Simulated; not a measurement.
The computed numbers are results of r²SCAN, scalar-relativistic (no spin polarisation) in a plane-wave PAW code at 500 eV, 8×8×8 k-mesh, Gaussian smearing of 0.05 eV. The datasets are the program's generated set soft_2.

A compound LaX3 has these computed properties.

```
Space group                                           : Pm-3m (No. 221)
Conventional cell                                     : a = 4.949 Å, b = 4.949 Å, c = 4.949 Å, α = 90.00°, β = 90.00°, γ = 90.00°
Volume                                                : 30.30 Å³/atom
Band gap                                              : zero (metallic)
Density of states at the Fermi level                  : 0.82 states/(eV·atom)
Bader charges                                         : La 1.37; X -0.46 e
f electrons (orthogonalised atomic orbitals)          : La 0.20
Formation energy from the elements (0 K, uncorrected) : -0.55 eV/atom
Bulk modulus (Birch–Murnaghan)                        : 52 GPa
Pressure derivative B0′                               : 4.5
```

Sites: La on 1a, X on 3c.

Question: Which element is X?
A. Pb
B. Tl
C. Bi
D. Hg

Answer: A. X is Pb, so the compound is LaPb3.

The start was a prototype's sites filled with these elements; the Crystallography Open Database holds the compound in this structure.

For elements this heavy, spin–orbit coupling would shift levels and gaps; it isn't included here.

Cost: 6 of the runs behind this (r2SCAN single point; inputs of 4 atoms) took 8.7 to 40 s of wall time each (median 9.8 s), on 4 threads of Intel Xeon Platinum 8259CL (Skylake/Cascade Lake). Launch command: `dft run input.yaml --threads 4 --pin off --max-ram 7168MiB --backend cpu --events-out ev --progress --plain --runs-dir out`. The hosts were shared with other jobs. The program was a development build.
